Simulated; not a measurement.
input.yaml

```yaml
crystal:
  lattice:
    - [-3.0167528111, 3.0182836703, 1.6091992444]
    - [3.0182836703, -3.0167528111, 1.6091992444]
    - [3.0372038295, 3.0372038295, -1.6063954729]
  atoms:
    - { symbol: Sb, position: [0.9999819464, 1.80536e-05, 1.0] }
    - { symbol: Sb, position: [0.7500180536, 0.2499819464, 0.5] }
hamiltonian:
  xc: pbe
  pseudopotentials:
    kind: paw_fr
    paw:
      Sb: "pseudopotentials/Sb.paw"
basis:
  ecutwfc: 420
  fft_grid_basis: typed
kpoints:
  mp_grid: { grid: [11, 11, 7], shift: [0, 0, 0] }
magnetization:
  noncollinear: true
  spin_orbit: true
scf:
  occupations: { method: fermi_dirac, width: 0.1 }
```

Output

```
Engine: dft, x86_64-unknown-linux-gnu
Pseudopotentials: kind: paw_fr
Pseudopotential: Sb, paw_fr, valence charge 15, recommended cutoff 420 eV (normal) 
Functional definition: PBE
  parameter kappa = 0.804
  parameter beta = 0.06672455060314922
  exchange = pbe_x(kappa = kappa, mu = beta*pi^2/3)
  correlation = pbe_c(beta = beta)
non-collinear run that drives no moment, with spin-orbit: no starting moment large enough to seed its density (crystal.atoms[].spin), no starting occupations that ask for one, no magnetisation constraint and no magnetic field, so the semilocal B_xc is pinned to zero
Crystal: 2 atoms, lattice volume = 59.007 Å³
Basis set: ecut = 420 eV, 1157 PW (Γ)
Bands: 38, of which v1, the nominal top of the filled ones, is band 30 counted from 1 (29 counted from 0)
Symmetry: 4 space group operations + 4 with time reversal
Magnetic group: BNS 15.86 (UNI 93), of the structure as read, at distance tolerance 3.9e-5 Å
k-points: 234 of 847
Projection manifold: j_resolved (fully-relativistic pseudo-atomic orbitals)
Non-local potential: Sb, projectors of the file, l = 0: 2, l = 1: 4, l = 2: 4, l = 3: 4
PAW form: soft (Blöchl's): semilocal exchange-correlation on the pseudo side does not see the compensation charge
PAW one-centre angular grid: Sb, 590 points (default); XC on 96 Gauss nodes
Initial density: superposition of atomic densities (chi_scale 0.1, normalization cell)
Initial wavefunctions: pseudopotential atomic-orbital guess
Functional: x = pbe(κ = 0.804, μ = 0.2195149727645171), c = pbe(β = 0.06672455060314922)
SCF iter   1: F=—  HF=-12973.582196 eV  |F-HF|=—  |Δ(HF+E_count)|=         —  Δρ=1.07e-2  dr2=5.71e-2  dr2_m=0.00e0 (ungated)  ethr=3.10e-3  |M|=0.00e0 ∫|m|=0.00e0 μB  |m|>n=0.0e0 m-floor=0.0e0 τ_xc=0.0e0  β_m=0.30  ⟨swp⟩=9.9  Hψ=24889  notcnv=0  defer=36
spin=Noncollinear: Kerker preconditioning applied to the charge; magnetization (m_x, m_y, m_z) channels mix plain (no charge-response kernel on spin).
SCF iter   2: F=—  HF=-12973.582575 eV  |F-HF|=—  |Δ(HF+E_count)|=   3.79e-4  Δρ=8.59e-3  dr2=3.77e-2  dr2_m=0.00e0 (ungated)  ethr=1.90e-4  |M|=0.00e0 ∫|m|=0.00e0 μB  |m|>n=0.0e0 m-floor=0.0e0 τ_xc=0.0e0  β_m=0.54  ⟨swp⟩=1.1  Hψ=5422  notcnv=0  defer=34
SCF iter   3: F=—  HF=-12973.584520 eV  |F-HF|=—  |Δ(HF+E_count)|=   1.94e-3  Δρ=2.17e-3  dr2=1.85e-3  dr2_m=0.00e0 (ungated)  ethr=1.26e-4  |M|=0.00e0 ∫|m|=0.00e0 μB  |m|>n=0.0e0 m-floor=0.0e0 τ_xc=0.0e0  β_m=0.55  ⟨swp⟩=2.0  Hψ=7876  notcnv=0  defer=34
SCF iter   4: F=—  HF=-12973.584616 eV  |F-HF|=—  |Δ(HF+E_count)|=   9.60e-5  Δρ=1.11e-3  dr2=6.46e-4  dr2_m=0.00e0 (ungated)  ethr=6.16e-6  |M|=0.00e0 ∫|m|=0.00e0 μB  |m|>n=0.0e0 m-floor=0.0e0 τ_xc=0.0e0  β_m=0.78  ⟨swp⟩=1.0  Hψ=4349  notcnv=0  defer=34
SCF iter   5: F=—  HF=-12973.584294 eV  |F-HF|=—  |Δ(HF+E_count)|=   3.22e-4  Δρ=2.18e-4  dr2=4.78e-5  dr2_m=0.00e0 (ungated)  ethr=2.15e-6  |M|=0.00e0 ∫|m|=0.00e0 μB  |m|>n=0.0e0 m-floor=0.0e0 τ_xc=0.0e0  β_m=0.89  ⟨swp⟩=2.0  Hψ=7874  notcnv=0  defer=34
SCF iter   6: F=—  HF=-12973.584290 eV  |F-HF|=—  |Δ(HF+E_count)|=   3.57e-6  Δρ=5.67e-5  dr2=2.54e-6  dr2_m=0.00e0 (ungated)  ethr=1.59e-7  |M|=0.00e0 ∫|m|=0.00e0 μB  |m|>n=0.0e0 m-floor=0.0e0 τ_xc=0.0e0  β_m=0.94  ⟨swp⟩=2.0  Hψ=5539  notcnv=0  defer=38
SCF iter   7: F=—  HF=-12973.584290 eV  |F-HF|=—  |Δ(HF+E_count)|=   2.84e-8  Δρ=2.84e-5  dr2=3.96e-7  dr2_m=0.00e0 (ungated)  ethr=8.45e-9  |M|=0.00e0 ∫|m|=0.00e0 μB  |m|>n=0.0e0 m-floor=0.0e0 τ_xc=0.0e0  β_m=0.97  ⟨swp⟩=2.1  Hψ=5792  notcnv=0  defer=38
SCF iter   8: F=-12973.584290 eV  HF=-12973.584290 eV  |F-HF|=2.13e-9  |Δ(HF+E_count)|=   1.15e-7  Δρ=3.08e-6  dr2=5.26e-9  dr2_m=0.00e0 (ungated)  ethr=3.33e-10  |M|=0.00e0 ∫|m|=0.00e0 μB  |m|>n=0.0e0 m-floor=0.0e0 τ_xc=0.0e0  ⟨swp⟩=3.0  Hψ=10507  notcnv=0
SCF 1 converged in 8 iterations: F = -12973.584290 eV  dr2 = 5.26e-9
SCF converged after 8 iterations
Magnetization: |M| = 0.0000 μB,  M = (+0.0000, +0.0000, +0.0000) μB
Absolute magnetization: 0.0000 μB (∫|m|)
  site 0: m = (+0.0000, +0.0000, +0.0000) μB, |m| = 0.0000 μB  (R = 1.29 Å)
  site 1: m = (+0.0000, +0.0000, +0.0000) μB, |m| = 0.0000 μB  (R = 1.29 Å)
Free energy (F): -12973.584290 eV
Harris-Foulkes:  -12973.584290 eV  (|F-HF|=2.13e-9)
Internal energy: -12973.547998 eV  (E = F + TS)
E sigma→0 (E₀):  -12973.566144 eV
Entropy (-TS):   -0.036292 eV (-18.146 meV/atom)
Fermi energy:    10.176113 eV
--- Per-component energies (eV) ---
  E_band       = -327.689437
  E_kinetic    = 412.863969
  E_local      = -3079.194688  (includes V_loc(G=0)·N_el)
  E_nonlocal   = 724.214273
  E_hartree    = 1396.798119
  E_xc         = -276.886877
  E_vxc        = -192.222981  (∫ρ·V_xc dr)
  E_paw        = -9154.755974  (= ΣΔE_a)
  E_vpaw       = -986.941821  (= ΣTr[D̂ρ^β])
  E_aug_tail   = -0.000003  (compensation charges beyond the density's cutoff)
  E_ewald      = -2996.586816
  E_smearing   = -0.036292  (= −TS)
  E_closure    = 0.000000  (closes the sum)
  Σ components = -12973.584290   (vs F -12973.584290, Δ=0.00e0)
```

Run time: the run behind this (2 atoms in its input) took 73 s (wall time) on one thread (processor not recorded). The program was a development build.
